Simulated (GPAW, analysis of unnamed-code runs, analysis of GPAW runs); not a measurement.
# Ti on the Ga site in GaAs: charge-transition level against experiment (GPAW), part 3 of 4

Aim: the charge-transition level of the Ti on the Ga site in GaAs, to be set beside the measurement. Set-up: LDA, plane waves 500 eV, 32-site cell, LDA lattice, k: the single point 1/4 1/4 1/4 then 2x2x2 shifted, dielectric constants 10.9 and 12.9 (handbook). The model is a cell of 32 host atoms with 1 Ga taken out and 1 Ti put in. The level is the Fermi energy at which two charge states have equal formation energy, after a correction for the images of the charge. A local or semilocal functional is the cheapest first rung.

GPAW 26.7.0; LDA, plane waves 500 eV, 32-site cell, LDA lattice, k: the single point 1/4 1/4 1/4 then 2x2x2 shifted, dielectric constants 10.9 and 12.9 (handbook).

So far: The starting structure; Relaxation, charge +1; Single point, charge +1.

## (4) Relaxation, charge 0

Level of this step: GPAW plane-wave PAW DFT, LDA; relaxation of all atoms of a defect supercell (GPAW).

Input file run.py:

```python
import numpy as np
from ase.io import read, write
from ase.parallel import parprint, world
from gpaw import GPAW, PW
from ase.optimize import BFGS

atoms = read('POSCAR')
magmoms = np.zeros(len(atoms))
magmoms[[6]] = 1 / 1
atoms.set_initial_magnetic_moments(magmoms)
calc = GPAW(mode=PW(500),
            xc='LDA',
            kpts=[[0.25, 0.25, 0.25]],
            occupations={'name': 'fermi-dirac', 'width': 0.01, 'fixmagmom': True},
            nbands=77,
            convergence={'density': 1e-05, 'forces': 0.001},
            maxiter=150,
            symmetry='off',
            txt='gpaw.txt')
atoms.calc = calc
opt = BFGS(atoms, trajectory='relax.traj', logfile='-')
done = opt.run(fmax=0.02, steps=80)
parprint('Converged:', done)
energy = atoms.get_potential_energy()
forces = atoms.get_forces()
parprint(f'Energy: {energy:.6f} eV, largest force {np.linalg.norm(forces, axis=1).max():.4f} eV/A')
calc.write('gs.gpw')
write('final.xyz', atoms)
parprint('Moments:', atoms.get_magnetic_moments().round(3))
for s in range(calc.get_number_of_spins()):
    parprint('Levels (eV), spin', s, calc.get_eigenvalues(kpt=0, spin=s)[-16:].round(3))
```

Input file POSCAR:

```
Ga Ti Ga As
 1.0000000000000000
    -5.6309931829031061    5.6309931829031106   -5.6309931829031088
     5.6309931829031052    5.6309931829031061    5.6309931829030964
     5.6309931829031186   -5.6309931829031052   -5.6309931829031079
 Ga  Ti  Ga  As 
   6   1   9  16
Direct
  0.0042588117005146  0.0058739016361378  0.0020636335800600
  0.0009331906158324  0.2485439342732347  0.7450912639820773
[... 3 atom lines left out ...]
  0.2452909969268675  0.2453708045130218  0.4942606804627543
  0.2530672788970983  0.4982263731034737  0.2536384912583271
[... 1 atom line left out ...]
  0.4943685589561167 -0.0015741735297322  0.4956566955047800
  0.4965912394935744  0.2528617840495205  0.2498598356005751
  0.4960062359443053  0.5004281572841066 -0.0044166293754921
  0.5016539572100406  0.7460490074053855  0.7471934278976093
[... 3 atom lines left out ...]
  0.7534401809965404  0.7495274618108893  0.4972318111698884
[... 2 atom lines left out ...]
  0.0018706352983129  0.5024659607725865  0.2467694206343314
[... 2 atom lines left out ...]
  0.2463516234460989  0.2439136100710826  0.2456326847799195
  0.2537980833142363  0.4978981306202068  0.0021260942258699
[... 4 atom lines left out ...]
  0.5060609665314002  0.7516272254633276  0.5027648789497464
[... 3 atom lines left out ...]
  0.7455162997187388  0.7444243631064238  0.2483788814670717
```

Command:

```sh
> OMP_NUM_THREADS=1 mpirun -n 4 gpaw python run.py > stdout
```

Output:

```text
__  _  _
 | _ |_)|_||  |
 |__||  | ||/\| - 26.7.0

Input parameters:
  mode=PW(ecut=500.0),
  convergence={'density': 1e-05, 'forces': 0.001},
  kpts=KPoints(kpts=array([[0.25, 0.25, 0.25]])),
  maxiter=150,
  nbands=77,
  occupations=Occupations(name='fermi-dirac', width=0.01, fixmagmom=True),
  symmetry=Symmetry(point_group=False, time_reversal=False),
  xc=XC(name='LDA')

Diagonalizing LCAO Hamiltonian
Converting LCAO to pw mode

                                 As
                              Ga

                                    Ga
                          As
                       Ga      As
                            As
                   As        Ti  As
                Ga  Ga        Ga  Ga
                        As             As
                      Ga            Ga
            As            As  As
                  As       Ga
               Ga            GaAGa
                       As
                    Ga
                        As  As
                          Ga

Atoms  # Å, Bohr magnetons
|    | symbol |         x |         y |         z |    initial magnetic moments |
|----|--------|-----------|-----------|-----------|-----------------------------|
|  0 |     Ga |  0.020715 |  0.045437 | -0.002526 | ( 0.0000,  0.0000,  0.0000) |
|  1 |     Ga |  5.589898 | -2.790800 | -2.801309 | ( 0.0000,  0.0000,  0.0000) |
|  2 |     Ga |  5.657547 | -0.040479 | -0.012504 | ( 0.0000,  0.0000,  0.0000) |
|  3 |     Ga |  5.663088 |  2.817322 |  2.853793 | ( 0.0000,  0.0000,  0.0000) |
|  4 |     Ga |  2.859551 | -2.833995 | -5.645723 | ( 0.0000,  0.0000,  0.0000) |
|  5 |     Ga |  2.783628 | -0.020265 | -2.782729 | ( 0.0000,  0.0000,  0.0000) |
|  6 |     Ti |  2.808726 |  2.802293 | -0.047747 | ( 0.0000,  0.0000,  1.0000) |
|  7 |     Ga |  2.830150 |  5.653405 |  2.857722 | ( 0.0000,  0.0000,  0.0000) |
|  8 |     Ga | -0.001611 | -0.016118 | -5.583690 | ( 0.0000,  0.0000,  0.0000) |
|  9 |     Ga |  0.034520 |  2.813206 | -2.779398 | ( 0.0000,  0.0000,  0.0000) |
| 10 |     Ga |  0.000030 |  5.635785 |  0.049770 | ( 0.0000,  0.0000,  0.0000) |
| 11 |     Ga |  5.583628 |  2.818366 | -2.831254 | ( 0.0000,  0.0000,  0.0000) |
| 12 |     Ga | -2.767474 |  2.801608 | -5.630006 | ( 0.0000,  0.0000,  0.0000) |
| 13 |     Ga | -2.803780 |  5.602961 | -2.775786 | ( 0.0000,  0.0000,  0.0000) |
| 14 |     Ga |  2.844274 |  2.812398 | -5.671764 | ( 0.0000,  0.0000,  0.0000) |
| 15 |     Ga |  2.777876 |  5.663292 | -2.821941 | ( 0.0000,  0.0000,  0.0000) |
| 16 |     As |  4.251343 | -4.197299 | -4.255452 | ( 0.0000,  0.0000,  0.0000) |
| 17 |     As |  4.221118 | -1.395783 | -1.359248 | ( 0.0000,  0.0000,  0.0000) |
| 18 |     As |  4.208406 |  1.450359 |  1.429292 | ( 0.0000,  0.0000,  0.0000) |
| 19 |     As |  4.228019 |  4.193270 |  4.262978 | ( 0.0000,  0.0000,  0.0000) |
| 20 |     As |  1.386629 | -1.407705 | -4.268566 | ( 0.0000,  0.0000,  0.0000) |
| 21 |     As |  1.369428 |  1.377524 | -1.396884 | ( 0.0000,  0.0000,  0.0000) |
| 22 |     As |  1.386498 |  4.220824 |  1.362554 | ( 0.0000,  0.0000,  0.0000) |
| 23 |     As |  7.082011 |  1.399783 | -1.431504 | ( 0.0000,  0.0000,  0.0000) |
| 24 |     As | -1.389789 |  1.445549 | -4.195885 | ( 0.0000,  0.0000,  0.0000) |
| 25 |     As | -1.450092 |  4.204052 | -1.389345 | ( 0.0000,  0.0000,  0.0000) |
| 26 |     As |  4.225506 |  1.363871 | -4.199378 | ( 0.0000,  0.0000,  0.0000) |
| 27 |     As |  4.213848 |  4.250968 | -1.448284 | ( 0.0000,  0.0000,  0.0000) |
| 28 |     As | -4.213499 |  4.205437 | -4.177551 | ( 0.0000,  0.0000,  0.0000) |
| 29 |     As |  1.386242 |  1.452877 | -7.039679 | ( 0.0000,  0.0000,  0.0000) |
| 30 |     As |  1.418855 |  4.233483 | -4.270909 | ( 0.0000,  0.0000,  0.0000) |
| 31 |     As |  1.392471 |  6.991226 | -1.404768 | ( 0.0000,  0.0000,  0.0000) |

Unit cell  # Å
| periodic |         x |         y |         z |  lengths |     angles |
|----------|-----------|-----------|-----------|----------|------------|
|      yes | -5.630993 |  5.630993 | -5.630993 | 9.753166 | 109.471221 |
|      yes |  5.630993 |  5.630993 |  5.630993 | 9.753166 | 109.471221 |
|      yes |  5.630993 | -5.630993 | -5.630993 | 9.753166 | 109.471221 |

Number of symmetries: 1
Symmetry operations  # r_c * U_cc + t_c -> r_c
|   | kind |            matrix            |
|---|------|------------------------------|
| 0 |  E   |  1, 0, 0,  0, 1, 0,  0, 0, 1 |

BZ-sampling:
  Number of BZ points: 1
  Number of IBZ points: 1

K-points  # in reciprocal-cell coordinates
|   |                                coordinates |     weight |
|---|--------------------------------------------|------------|
| 0 | (  0.25000000,   0.25000000,   0.25000000) | 1.00000000 |

Plane wave coefficients: 18060
Cutoff: 500.0 eV

Spin-components: 2 (collinear spins)
Bands:           77
Projectors:      161
Spin-degeneracy: 1
Datatype:        complex128

Density:
  Valence electrons: 137.0
  Components: 2
  Grid points: [54 54 54]
  Charge: 0.0  # |e|

Potential:
  Grid points: [54 54 54]

species:
  Ga:
    name:    Gallium
    Z:       31.0
    valence: 3
    core:    28
    charge:  0.0  # [|e|]
    compensation charges:
      type: gauss
      rc: 0.37  # [Å]
      lmax: 2
    cutoffs:
      filter: 2.06  # [Å]
      core: 4.17  # [Å]
    projectors
    | kind |    occ | energy [eV] | rcut [Å] |
    |------|--------|-------------|----------|
    |   4s |  2.000 |      -9.167 |    1.164 |
    |   4p |  1.000 |      -2.734 |    1.164 |
    |    s |        |      18.045 |    1.164 |
    |    p |        |      24.478 |    1.164 |
    |    d |        |       0.000 |    1.164 |

    Using partial waves for Ga as LCAO basis

  Ti:
    name:    Titanium
    Z:       22.0
    valence: 12
    core:    10
    charge:  0.0  # [|e|]
    compensation charges:
      type: gauss
      rc: 0.38  # [Å]
      lmax: 2
    cutoffs:
      filter: 2.23  # [Å]
      core: 1.02  # [Å]
    projectors
    | kind |    occ | energy [eV] | rcut [Å] |
    |------|--------|-------------|----------|
    |   3s |  2.000 |     -62.257 |    1.270 |
    |   4s |  2.000 |      -4.593 |    1.270 |
    |   3p |  6.000 |     -38.791 |    1.058 |
    |   4p |  0.000 |      -1.536 |    1.058 |
    |   3d |  2.000 |      -4.463 |    1.058 |
    |    d |        |      22.748 |    1.058 |

    Using partial waves for Ti as LCAO basis

  As:
    name:    Arsenic
    Z:       33.0
    valence: 5
    core:    28
    charge:  0.0  # [|e|]
    compensation charges:
      type: gauss
      rc: 0.33  # [Å]
      lmax: 2
    cutoffs:
      filter: 1.87  # [Å]
[...]
|iter:   1| | -154.767927c| -5.00 |       |      |  +1.0000|
|iter:   2| | -154.767904c| -6.30 | -3.40 |      |  +1.0000|
|iter:   3| | -154.767841c| -6.05 | -3.47 |      |  +1.0000|
|iter:   4| | -154.767829c| -6.58 | -3.79 |      |  +1.0000|
|iter:   5| | -154.767829c| -7.01 | -4.06 |      |  +1.0000|
|iter:   6| | -154.767828c| -7.55c| -4.30 |      |  +1.0000|
|iter:   7| | -154.767828c| -7.77c| -4.57 |      |  +1.0000|
|iter:   8| | -154.767828c| -7.68c| -4.76 |      |  +1.0000|
|iter:   9| | -154.767828c| -8.65c| -5.13c|-1.62 |  +1.0000|
|iter:  10| | -154.767828c| -8.82c| -5.42c|-3.88c|  +1.0000|

Converged in 10 steps
Energy contributions relative to reference atoms: (reference = -1798013.315784)

Energy contributions:
  Kinetic:         455.103814
  Coulomb:        -402.184945
  Zero:              0.205254
  External:          0.000000
  Xc:             -207.885020
  Entropy:          -0.013861
  Spinorbit:         0.000000
  ----------------------------
  Free energy:    -154.774759
  Extrapolated:   -154.767828

dipole moment: (0.194519, -0.141365, -187.901915)  # |e|*Ang

Total magnetic moment: (0.000000, 0.000000, 1.000000)

Local magnetic moments
|        x |        y |         z |
|----------|----------|-----------|
[...]
Fermi levels: 5.430, 4.487
Eigenvalues  # (at kpt = [0.250, 0.250, 0.250])
| band index |      eig [eV] | occ [0-1] |      eig [eV] | occ [0-1] |
|------------|---------------|-----------|---------------|-----------|
[...]
|        ... |               |           |               |           |
[...]
Gap: 0.001 eV
Transition (v -> c):
  (s=0, k=0, n=68, [0.25, 0.25, 0.25]) -> (s=0, k=0, n=69, [0.25, 0.25, 0.25])
No difference between direct/indirect transitions

Forces  # eV/Ang
|        x |        y |        z |
|----------|----------|----------|
[...]
As
                              Ga

                                   Ga
                          As
                       Ga      As
                           ATi
                   As           As
                Ga  Ga        Ga Ga
                        As            As
                     Ga            Ga
            As            As As
                           Ga
               GaAs         Ga AGa
                      As
                    Ga
                        As  As
                         Ga

Atoms  # Å, Bohr magnetons
|    | symbol |         x |         y |         z |    initial magnetic moments |
|----|--------|-----------|-----------|-----------|-----------------------------|
[...]
|  6 |     Ti |  2.817834 |  2.814053 |  0.003931 | ( 0.0000,  0.0000,  0.5723) |
[...]
|  8 |     Ga |  0.012395 |  0.008405 | -5.633214 | ( 0.0000,  0.0000,  0.0054) |
|  9 |     Ga | -0.006474 |  2.810634 | -2.820514 | ( 0.0000,  0.0000,  0.0053) |
| 10 |     Ga | -0.006448 |  5.641687 |  0.014301 | ( 0.0000,  0.0000,  0.0054) |
| 11 |     Ga |  5.639411 |  2.820245 | -2.820485 | ( 0.0000,  0.0000,  0.0054) |
| 12 |     Ga | -2.812381 |  2.811613 | -5.621532 | ( 0.0000,  0.0000,  0.0013) |
| 13 |     Ga | -2.809994 |  5.618909 | -2.801475 | ( 0.0000,  0.0000,  0.0054) |
| 14 |     Ga |  2.815359 |  2.814657 | -5.623778 | ( 0.0000,  0.0000,  0.0013) |
| 15 |     Ga |  2.823709 |  5.646173 | -2.822792 | ( 0.0000,  0.0000,  0.0055) |
[...]
| 24 |     As | -1.410857 |  1.405929 | -4.222602 | ( 0.0000,  0.0000,  0.0005) |
| 25 |     As | -1.403140 |  4.218252 | -1.397003 | ( 0.0000,  0.0000,  0.0005) |
| 26 |     As |  4.214533 |  1.412177 | -4.217131 | ( 0.0000,  0.0000,  0.0006) |
| 27 |     As |  4.227866 |  4.230847 | -1.410012 | ( 0.0000,  0.0000, -0.0092) |
| 28 |     As | -4.216240 |  4.220552 | -4.226023 | ( 0.0000,  0.0000,  0.0005) |
| 29 |     As |  1.416006 |  1.414975 | -7.033979 | ( 0.0000,  0.0000,  0.0005) |
| 30 |     As |  1.416230 |  4.217884 | -4.218574 | ( 0.0000,  0.0000,  0.0006) |
| 31 |     As |  1.417034 |  7.038768 | -1.392766 | ( 0.0000,  0.0000,  0.0006) |

Unit cell  # Å
| periodic |         x |         y |         z |  lengths |     angles |
|----------|-----------|-----------|-----------|----------|------------|
|      yes | -5.630993 |  5.630993 | -5.630993 | 9.753166 | 109.471221 |
|      yes |  5.630993 |  5.630993 |  5.630993 | 9.753166 | 109.471221 |
|      yes |  5.630993 | -5.630993 | -5.630993 | 9.753166 | 109.471221 |

convergence criteria:
- Maximum integral of absolute [dens]ity change: 1e-05 electrons / valence electron
- Maximum change in the atomic [forces] across last 2 cycles: 0.001 eV/Ang OR
Maximum error relative to the maximum force is below inf
- Maximum [total energy] change in last 3 cyles: 0.0005 eV / valence electron
- Maximum integral of absolute [eigenst]ate change: 4e-08 eV^2 / valence electron
maximum number of iterations: 150

SCF iterations
|iter     | |      energy | eigst |  dens |force |  magmom |
|---------|-|-------------|-------|-------|------|---------|
|iter:   1| | -154.767966c| -5.72 |       |      |  +1.0000|
|iter:   2| | -154.767962c| -6.99 | -3.68 |      |  +1.0000|
|iter:   3| | -154.767949c| -6.94 | -3.75 |      |  +1.0000|
|iter:   4| | -154.767945c| -7.04 | -4.06 |      |  +1.0000|
|iter:   5| | -154.767945c| -7.70c| -4.29 |      |  +1.0000|
|iter:   6| | -154.767945c| -8.00c| -4.67 |      |  +1.0000|
|iter:   7| | -154.767945c| -7.97c| -4.92 |      |  +1.0000|
|iter:   8| | -154.767945c| -8.56c| -5.07c|-1.85 |  +1.0000|
|iter:   9| | -154.767945c| -8.93c| -5.32c|-3.56c|  +1.0000|

Converged in 9 steps
Energy contributions relative to reference atoms: (reference = -1798013.315784)

Energy contributions:
  Kinetic:         455.108935
  Coulomb:        -402.189484
  Zero:              0.205272
  External:          0.000000
  Xc:             -207.885737
  Entropy:          -0.013862
  Spinorbit:         0.000000
  ----------------------------
  Free energy:    -154.774875
  Extrapolated:   -154.767945

dipole moment: (0.199793, -0.104841, -187.847367)  # |e|*Ang

Total magnetic moment: (0.000000, 0.000000, 1.000000)

Local magnetic moments
|        x |        y |         z |
|----------|----------|-----------|
[...]
Fermi levels: 5.430, 4.487
Eigenvalues  # (at kpt = [0.250, 0.250, 0.250])
| band index |      eig [eV] | occ [0-1] |      eig [eV] | occ [0-1] |
|------------|---------------|-----------|---------------|-----------|
[...]
|        ... |               |           |               |           |
[...]
|         69 |         5.430 |     0.494 |         5.847 |     0.000 |
|         70 |         6.192 |     0.000 |         6.223 |     0.000 |
|         71 |         6.194 |     0.000 |         6.225 |     0.000 |
|         72 |         6.195 |     0.000 |         6.225 |     0.000 |
|         73 |         6.381 |     0.000 |         6.457 |     0.000 |
|         74 |         6.381 |     0.000 |         6.520 |     0.000 |
|         75 |         6.382 |     0.000 |         6.521 |     0.000 |
|         76 |         6.447 |     0.000 |         6.521 |     0.000 |

Gap: 0.000 eV
Transition (v -> c):
  (s=0, k=0, n=68, [0.25, 0.25, 0.25]) -> (s=0, k=0, n=69, [0.25, 0.25, 0.25])
No difference between direct/indirect transitions

Forces  # eV/Ang
|        x |        y |        z |
|----------|----------|----------|
[...]
| -0.00244 | -0.00842 | -0.00219 |  # As  24
| -0.00812 |  0.00052 |  0.00440 |  # As  25
|  0.00054 |  0.00840 | -0.00057 |  # As  26
|  0.00235 | -0.00237 | -0.00225 |  # As  27
|  0.00069 |  0.00820 |  0.00546 |  # As  28
|  0.00397 | -0.00155 |  0.00200 |  # As  29
|  0.00593 | -0.00080 |  0.00149 |  # As  30
|  0.00490 |  0.00194 | -0.00533 |  # As  31

# Writing to gs.gpw (mode='')
```

Step by step:

```
step  energy less that of the first step (eV)
   0                                   0.0000
   1                                  -0.1736
   2                                  -0.3889
   3                                  -0.3937
   4                                  -0.4048
   5                                  -0.4083
   6                                  -0.4110
   7                                  -0.4132
   8                                  -0.4155
   9                                  -0.4168
  10                                  -0.4176
  11                                  -0.4184
  12                                  -0.4194
  13                                  -0.4202
  14                                  -0.4204
  15                                  -0.4206
```

The atoms that moved most (Å):

```
atom      dx      dy      dz  length
 Ga1  -0.031  -0.053   0.004   0.062
As23   0.019   0.006   0.057   0.061
As24  -0.046   0.013   0.034   0.058
Ga10  -0.041  -0.003  -0.041   0.058
 Ga9   0.014   0.025  -0.050   0.057
Ga12   0.056   0.002   0.011   0.057
Ga15  -0.029   0.002   0.048   0.056
As32   0.025   0.048   0.012   0.055
```

The relaxed structure:

```xyz
32
Lattice="-5.6310 5.6310 -5.6310 5.6310 5.6310 5.6310 5.6310 -5.6310 -5.6310" Properties=species:S:1:pos:R:3 pbc="T T T"
Ga   -0.0103   -0.0077    0.0018
Ga    5.6213   -2.8083   -2.7982
Ga    5.6377   -0.0130    0.0105
Ga    5.6428    2.8098    2.8337
Ga    2.8171   -2.8154   -5.6357
Ga    2.8055   -0.0139   -2.8233
Ti    2.8178    2.8141    0.0039
Ga    2.8125    5.6390    2.8339
Ga    0.0124    0.0084   -5.6332
Ga   -0.0065    2.8106   -2.8205
Ga   -0.0064    5.6417    0.0143
Ga    5.6394    2.8202   -2.8205
Ga   -2.8124    2.8116   -5.6215
Ga   -2.8100    5.6189   -2.8015
Ga    2.8154    2.8147   -5.6238
Ga    2.8237    5.6462   -2.8228
As    4.2234   -4.2104   -4.2286
As    4.2126   -1.4092   -1.3953
As    4.2297    1.4024    1.4201
As    4.2176    4.2146    4.2327
As    1.4083   -1.4206   -4.2300
As    1.4031    1.4006   -1.4082
As    1.4053    4.2266    1.4199
As    7.0363    1.4127   -1.3975
As   -1.4109    1.4059   -4.2226
As   -1.4031    4.2183   -1.3970
As    4.2145    1.4122   -4.2171
As    4.2279    4.2308   -1.4100
As   -4.2162    4.2206   -4.2260
As    1.4160    1.4150   -7.0340
As    1.4162    4.2179   -4.2186
As    1.4170    7.0388   -1.3928
```

Neighbours of Ti7 at the end:

```
atom  distance (Å)
As19         2.448
As22         2.448
As28         2.448
As23         2.449
Ga12         3.992
 Ga3         3.993
Ga10         3.994
 Ga1         3.995
 Ga9         3.996
Ga14         3.996
Ga11         3.997
 Ga4         3.999
 Ga8         3.999
 Ga6         3.999
 Ga2         4.000
Ga16         4.001
```

Numbers from this step:

```yaml
total_moment: 1.0000 μB
```

From the first step to the last the energy fell by 0.421 eV, and the largest move was 0.06 Å (Ga1 and 1 other atom alike). Judged within 0.08 Å, the space group went from P1 to I-43m.

[end of part 3 of 4]

[Logs are printed without paths, hosts, clocks, repeated set-up lines and the standing remarks that a program may print on its own settings, such as how far it seeks lower states.]

[Hosts, paths, dates, database ids (printed as entryN), source tags and the programs' standing remarks are cut or masked in the printed files.]

[For some hosts the program warned that the k-mesh of the response run may be too coarse for force constants and the static dielectric constant; such warnings are not shown here.]
